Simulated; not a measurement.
**K2Se: a single-point run**

The task is a single-point run on K2Se. The structure is shown as the input types it.

Computed with an electronic-structure code (density functional or hybrid calculation with the settings of its input, plane waves (as first typed), unless a step's input says otherwise).

1 further run of the same task is left out (it didn't finish).

## 1. The system as given

Symmetry: Fm-3m, No. 225, cubic system. Conventional cell: a = 7.681 Å, b = 7.681 Å, c = 7.681 Å, α = 90.00°, β = 90.00°, γ = 90.00°. Se (site symmetry m-3m) is surrounded by 8 K at 3.33 Å. K (site symmetry -43m) is surrounded by 4 Se at 3.33 Å.

Structure file:

```cif
data_structure
_symmetry_space_group_name_H-M 'Fm-3m'
_symmetry_Int_Tables_number 225
_cell_length_a 7.6810
_cell_length_b 7.6810
_cell_length_c 7.6810
_cell_angle_alpha 90.000
_cell_angle_beta 90.000
_cell_angle_gamma 90.000
_cell_volume 453.16
loop_
_atom_site_label
_atom_site_type_symbol
_atom_site_symmetry_multiplicity
_atom_site_Wyckoff_symbol
_atom_site_fract_x
_atom_site_fract_y
_atom_site_fract_z
_atom_site_occupancy
Se1 Se 4 a 0.00000 0.00000 0.00000 1
K1 K 8 c 0.25000 0.75000 0.75000 1
```

## 2. Running it

File input.yaml:

```yaml
crystal:
  lattice:
    - [0.0, 3.8404984706, 3.8404984706]
    - [3.8404984706, 0.0, 3.8404984706]
    - [3.8404984706, 3.8404984706, 0.0]
  atoms:
    - { symbol: Se, position: [0.0, 0.0, 0.0] }
    - { symbol: K, position: [0.25, 0.25, 0.25] }
    - { symbol: K, position: [0.75, 0.75, 0.75] }
kpoints:
  mp_grid: { grid: [4, 4, 4] }
hamiltonian:
  xc: r2scan
scf:
  occupations: { method: methfessel_paxton, width: 1.5 }
  n_extra_bands: 4
output:
  forces: true
  stress: true
  eigenvalues: true
```

Launch:

```console
> dft run input.yaml --threads 4 --pin off --max-ram 3686MiB --backend cpu --events-out ev --progress --plain --runs-dir out
```

Q: Will this input give a usable result? If not, why, and what should change?

The program finished normally. Convergence says nothing about whether the input makes sense.

Look at the input: scf.occupations.method is methfessel_paxton; scf.occupations.width is 1.5. Occupations are smeared over electronvolts, wider than many features of the bands.

Run again and compare: delete scf.occupations.width (the default then holds) and set scf.occupations.method to fixed.

Cost: of two timed runs behind this (inputs of 3 atoms), the shorter took 8.2 s of wall time and the longer 9.6 s, on 4 threads (processor not recorded). For example: r2SCAN single point, 9.6 s. The program was a development build.
